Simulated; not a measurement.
input.yaml

```yaml
crystal:
  lattice:
    - [3.2269060027, 0.0, 0.0]
    - [-1.6134530014, 2.794582574, 0.0]
    - [0.0, 0.0, 5.0094253455]
  atoms:
    - { symbol: Sc, position: [0.3333333333, 0.6666666667, 0.25] }
    - { symbol: Sc, position: [0.6666666667, 0.3333333333, 0.75] }
hamiltonian:
  xc: lda
  pseudopotentials:
    kind: paw
    paw:
      Sc: "pseudopotentials/Sc.paw"
basis:
  ecutwfc: 420
  fft_grid_basis: typed
kpoints:
  mp_grid: { grid: [4, 4, 2], shift: [0, 0, 0] }
magnetization:
  spin_polarized: false
scf:
  occupations: { method: fermi_dirac, width: 0.1 }
  lower_state_search: "off"
output:
  stress: true
```

Output

```
Warning: the record states the generating functional pbe (its physics header spells it `PBE`), which answers neither for hamiltonian.xc's functional nor for the lda family's — results may be inconsistent (PPs are generated against a specific XC)
Engine: dft, aarch64-unknown-linux-gnu
Pseudopotentials: kind: paw
Pseudopotential: Sc, paw, valence charge 11, recommended cutoff 420 eV (normal) 
Functional definition: SPW92
  exchange = slater_x
  correlation = pw_c
Crystal: 2 atoms, lattice volume = 45.174 Å³
Basis set: ecut = 420 eV, 905 PW (Γ)
Bands: 15, of which v1, the nominal top of the filled ones, is band 11 counted from 1 (10 counted from 0)
Symmetry: 24 space group operations
Space group: P63/mmc (ITA 194), of the structure as read, at distance tolerance 3.6e-5 Å
k-points: 8 of 32
Non-local potential: Sc, projectors of the file, l = 0: 3, l = 1: 2, l = 2: 3, l = 3: 1
PAW form: soft (Blöchl's): semilocal exchange-correlation on the pseudo side does not see the compensation charge
PAW frozen core: Sc, regenerated for the run's functional, and the local potential with it (the file was generated under x = pbe(κ = 0.804, μ = 0.2195149727645171), c = pbe(β = 0.06672455060314922))
PAW one-centre angular grid: Sc, 590 points (default); XC on 64 Gauss nodes
Initial density: superposition of atomic densities (neutral atoms: chi_scale 0, normalization atom), corrected by the library's trained network
Initial wavefunctions: pseudopotential atomic-orbital guess
Functional: x = slater, c = lda
SCF iter   1: F=—  HF=-4178.077548 eV  |F-HF|=—  |Δ(HF+E_count)|=         —  Δρ=5.52e-3  dr2=9.14e-3  ethr=1.77e-3  ⟨swp⟩=3.1  Hψ=495  notcnv=0
SCF iter   2: F=—  HF=-4178.075826 eV  |F-HF|=—  |Δ(HF+E_count)|=   1.72e-3  Δρ=3.04e-3  dr2=2.89e-3  ethr=4.16e-5  ⟨swp⟩=1.1  Hψ=190  notcnv=0
SCF iter   3: F=—  HF=-4178.075516 eV  |F-HF|=—  |Δ(HF+E_count)|=   3.10e-4  Δρ=3.52e-4  dr2=4.12e-5  ethr=1.32e-5  ⟨swp⟩=2.1  Hψ=144  notcnv=0
SCF iter   4: F=—  HF=-4178.075505 eV  |F-HF|=—  |Δ(HF+E_count)|=   1.05e-5  Δρ=3.94e-5  dr2=6.07e-7  ethr=1.87e-7  ⟨swp⟩=2.2  Hψ=208  notcnv=0
iter 5 did not close the SCF: its close was put off for the readings that it lacked (scf_convergence_deferred on its scf_iter line)
SCF iter   5: F=-4178.075505 eV  HF=-4178.075505 eV  |F-HF|=2.69e-9  |Δ(HF+E_count)|=   1.46e-7  Δρ=7.05e-6  dr2=1.91e-8  ethr=2.76e-9  ⟨swp⟩=2.2  Hψ=215  notcnv=0
SCF iter   6: F=-4178.075505 eV  HF=-4178.075505 eV  |F-HF|=1.18e-11  |Δ(HF+E_count)|=   7.40e-9  Δρ=8.54e-7  dr2=1.98e-10  ethr=8.70e-11  ⟨swp⟩=1.5  Hψ=369  notcnv=0
SCF 1 converged in 6 iterations: F = -4178.075505 eV  dr2 = 1.98e-10
SCF converged after 6 iterations
Free energy (F): -4178.075505 eV
Harris-Foulkes:  -4178.075505 eV  (|F-HF|=1.18e-11)
Internal energy: -4177.955996 eV  (E = F + TS)
E sigma→0 (E₀):  -4178.015751 eV
Entropy (-TS):   -0.119509 eV (-59.755 meV/atom)
Fermi energy:    10.091980 eV
--- Per-component energies (eV) ---
  E_band       = -313.363056
  E_kinetic    = 522.728430
  E_local      = -1620.456043  (includes V_loc(G=0)·N_el)
  E_nonlocal   = 174.444855
  E_hartree    = 550.924983
  E_xc         = -206.380191
  E_vxc        = -257.286462  (∫ρ·V_xc dr)
  E_paw        = -1820.255415  (= ΣΔE_a)
  E_vpaw       = -234.643406  (= ΣTr[D̂ρ^β])
  E_aug_tail   = 0.000018  (compensation charges beyond the density's cutoff)
  E_ewald      = -1779.572479
  E_core_change = 0.609846  (= ΣΔE_core)
  E_smearing   = -0.119509  (= −TS)
  E_closure    = -0.000000  (closes the sum)
  Σ components = -4178.075505   (vs F -4178.075505, Δ=0.00e0)
--- Stress (GPa, compression-positive) ---
        0.204438       0.000000       0.000000
        0.000000       0.204438       0.000000
        0.000000       0.000000       1.838216
  P = ⅓ Tr σ = 0.7490 GPa (7.490 kbar)
```

Launched by

```sh
dft run input.yaml --threads 2 --pin off --max-ram 5120MiB --backend cpu --events-out ev --progress --plain --runs-dir out
```

On 2 threads of Arm Neoverse V2 (shared host) this took about 0.29 s of wall time and 0.44 s of CPU time, with 0.26 GiB at the peak.
